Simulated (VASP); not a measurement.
Runs of VASP 6.6.1 on Si48H19N. The cell holds a slab with vacuum, 68 atoms: a = 10.862 Å, b = 10.862 Å, c = 23.428 Å, α = 90.00°, β = 90.00°, γ = 90.00°. The cell was built by a generator and needn't be a form met in nature.

| task | level | cell | gap on the mesh (eV) | largest force (eV/Å) |
| --- | --- | --- | --- | --- |
| single point | PBE | as given | 0.46 | 0.38 |
| single point | RPBE+D3(BJ) | as given | 0.49 | 0.53 |
| relaxation of the atoms | PBE+D3(BJ) | atoms relaxed | 0.46 | - |
| single point | RPBE | as given | 0.49 | (a) |

Alike in all rows: potentials or basis VASP PAW PBE potentials, release 64 (Si, H, N); no spin polarisation; k mesh 1 × 1 × 1; cutoff (eV) 400; smearing gaussian 0.05 eV.

Question: Fill in the values left out.

Answer: (a) 0.44.

Caveats: the PAW data sets were made with another functional, which shifts forces and pressure a little (some runs).

A k mesh can miss the band edges.

Time and hardware: 4 timed runs behind this (inputs of 68 atoms) took 2.4 to 69 min of wall time each, on 8 MPI ranks of Intel Xeon Platinum 8488C (Sapphire Rapids). The hosts were shared, so the times are rough.
